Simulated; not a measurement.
# Two states of Na2Cu2TeO5

```yaml
crystal:
  lattice:
    - [2.74708, 4.25484, -0.12950]
    - [2.88468, -4.34535, 0.01812]
    - [2.46560, 0.05458, -5.41265]
  atoms:
    - { symbol: Te, position: [0.98920, 0.98655, 0.97710] }
    - { symbol: Cu, position: [0.66075, 0.33922, 0.99568] }
    - { symbol: Cu, position: [0.32788, 0.64800, 0.01182] }
    - { symbol: Na, position: [0.15967, 0.80397, 0.50657] }
    - { symbol: Na, position: [0.82725, 0.21734, 0.49101] }
    - { symbol: O, position: [0.37586, 0.04471, 0.78858] }
    - { symbol: O, position: [0.98181, 0.65599, 0.18587] }
    - { symbol: O, position: [0.62800, 0.96232, 0.22752] }
    - { symbol: O, position: [0.03510, 0.36852, 0.77324] }
    - { symbol: O, position: [0.23812, 0.24219, 0.18189] }
```

Level: r2SCAN; 500 eV; 4×4×4 Γ-centred mesh; methfessel-paxton occupations (width 0.0325 eV); the program, fixed geometry.

State A: Cu2 up, Cu3 up (collinear spin). State B: Cu2 up, Cu3 down (collinear spin).

Problem. Which state is lower, and how do they differ?

Solution. State A is lower by 8.6 meV an atom at zero smearing.

```
state  free energy (meV/atom)  largest moment in a small sphere (μB)  net moment (μB/cell)  gap on mesh (eV)  pressure (GPa)  largest force (eV/Å)
    A                     0.0                                   0.53                  2.00              0.53             3.7                  3.24
    B                     8.6                                   0.49                  0.00              0.34             3.5                  3.33
```

Origin: a cell with a point defect, so it need not be a known compound. Caveats: no spin-orbit coupling, which can shift this gap by tenths of an eV; atoms or cell far from equilibrium.

Run times: of two timed runs behind this (inputs of 10 atoms), the shorter needed 1.7 min of wall time and the longer 2.6 min, on 2 threads (processor not recorded). Launch command: `dft run input.yaml --threads 2 --pin off --max-ram 5120MiB --backend cpu --events-out ev --progress --plain --runs-dir out`. The program was a development build.
